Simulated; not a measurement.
# Structure optimisation: molybdenum, dhcp

The calculation used DFT, PBEsol, plane waves (420 eV) with PAW, scalar-relativistic. The PAW files were generated under PBE, with cores re-solved for the functional.

k-point mesh 13×13×4, Fermi-Dirac smearing 0.1 eV, no spin polarisation. Cell and atoms relax.

Starting structure:

```
CELL_PARAMETERS angstrom
2.80392 0.00000 0.00000
-1.40196 2.42827 0.00000
0.00000 0.00000 9.15761
ATOMIC_POSITIONS crystal
Mo 0.00000 0.00000 0.00000
Mo 0.00000 0.00000 0.50000
Mo 0.33333 0.66667 0.25000
Mo 0.66667 0.33333 0.75000
```

Task: What cell does the relaxation end in?

Result: P6_3/mmc with a = 2.749 Å, c = 9.520 Å (c/a = 3.463); 15.58 Å³ per atom against 15.59 at the start (-0.1 %).

Task: How much energy does the relaxation gain?

Result: 10.8 meV per atom.

Path of the relaxation (the plane waves are chosen anew near the end, which can shift the energy a little):

```csv
step,E − E(final) (meV/atom),V (Å³/atom),P (GPa),max force (eV/Å)
0,10.80,15.588,-1.04,0.000
1,5.96,15.383,2.60,0.000
2,4.13,15.325,4.55,0.000
3,0.38,15.516,0.82,0.000
4,0.01,15.577,-0.01,0.000
5,0.01,15.575,0.00,0.000
6,0.00,15.575,0.00,0.000
```

Timing: the PBEsol relaxation behind this (4 atoms in its input) took 20 s (wall time) on 2 threads of Arm Neoverse V1. The command was `dft run input.yaml --threads 2 --pin off --max-ram 5120MiB --backend cpu --events-out ev --progress --plain --runs-dir out`. The host was shared, and the program was a development build.
